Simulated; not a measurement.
A trial cell of SrIn2Te2S2, before relaxation:

```
Sr In Te S
1.0
     6.93715    0.00000    0.00000
     0.00000    3.30745    4.55526
     0.00000   -3.30745    4.55526
Sr In Te S
1 2 2 2
Direct
  0.00000 0.90627 0.90627
  0.00000 0.19717 0.19717
  0.50000 0.35889 0.35889
  0.00000 0.62948 0.62948
  0.50000 0.97777 0.97777
  0.50000 0.90914 0.32994
  0.50000 0.32994 0.90914
```

Method: DFT PBE, scalar-relativistic, plane waves, PAW. Cutoff 420 eV, Gaussian smearing, Γ-centred meshes. Cell and atoms relax first on a coarse mesh, the cell is then made exact in the group found at 0.06 to 0.08 Å, and last on a converged mesh; the steps can't lower the symmetry of their start. No spin polarisation.

A guess keeps its type if space group and coordination stay and the shape of the cell changes little (axis ratios within about 15 %, angles within 6°); the volume may change.

Task: Will the relaxed cell still be of the starting type?

Result: It doesn't keep its type. The symmetry stays Amm2 (No. 38). The volume per atom shrinks by 1.0 %, from 29.9 to 29.6 Å³. The shortest distance goes from 1.90 Å (Te–S) to 2.51 Å (In–S). Counting neighbours within 15 % of an atom's shortest distance, the start has In 1/2, S 1, Sr 2, Te 1/2 and the end In 4/8, S 1, Sr 7, Te 3/8. In detail, at the end Sr has 4 S at 3.10 Å, 3 Te at 3.25–3.38 Å and 3 In at 3.92–4.14 Å; around In on its first site lie 2 Te at 3.17 Å, 4 S at 3.32 Å, 2 In at 3.57 Å, 1 Te at 3.85 Å, 3 Sr at 3.92–4.14 Å and 2 Te at 4.04 Å; Te on its first site has 2 In at 2.86 Å, 1 Sr at 3.25 Å, 1 In at 3.85 Å and 2 In at 4.04 Å; S has 1 In at 2.51 Å, 2 Sr at 3.10 Å, 2 Te at 3.27–3.42 Å, 2 In at 3.32 Å and 1 S at 3.40 Å; 2 more sites not described.

```
Sr In Te S
1.0
     5.07180    0.00000    0.00000
     0.00000    3.63366    5.61468
     0.00000   -3.63366    5.61468
Sr In Te S
1 2 2 2
Cartesian
  0.0000 0.0000 8.8845
  0.0000 0.0000 1.7919
  2.5359 0.0000 4.3060
  0.0000 0.0000 5.6370
  2.5359 0.0000 11.1138
  2.5359 1.7019 8.3251
  2.5359 -1.7019 8.3251
```

The zero of energy is the elements' standard structures at the same level; no fitted shifts are applied.

Task: At what energy does it end?

Result: −0.57 eV/atom.

The last run used a 6×6×6 mesh for its 7-atom cell and Gaussian smearing of 0.10 eV. These runs have no spin–orbit coupling, which can matter for Te. The reference forms of S and Te are held partly by dispersion forces, which this level lacks. Symmetry constrained the relaxation, so the result can be a saddle point. Another cell of the same search, in C2, lies 252 meV/atom lower, so this cell isn't the stable form at this level.

In counts of neighbours, a slash parts the counts of unlike sites.

Time and hardware: 3 of the runs behind this (PBE cell relaxation; inputs of 7 atoms) took 54 s to 7 min of wall time each, on one thread of Arm Neoverse V2. Launch command: `dft run input.yaml --threads 1 --pin off --max-ram 2560MiB --backend cpu --events-out ev --progress --plain --runs-dir out`. The hosts were shared, and the program was a development build.
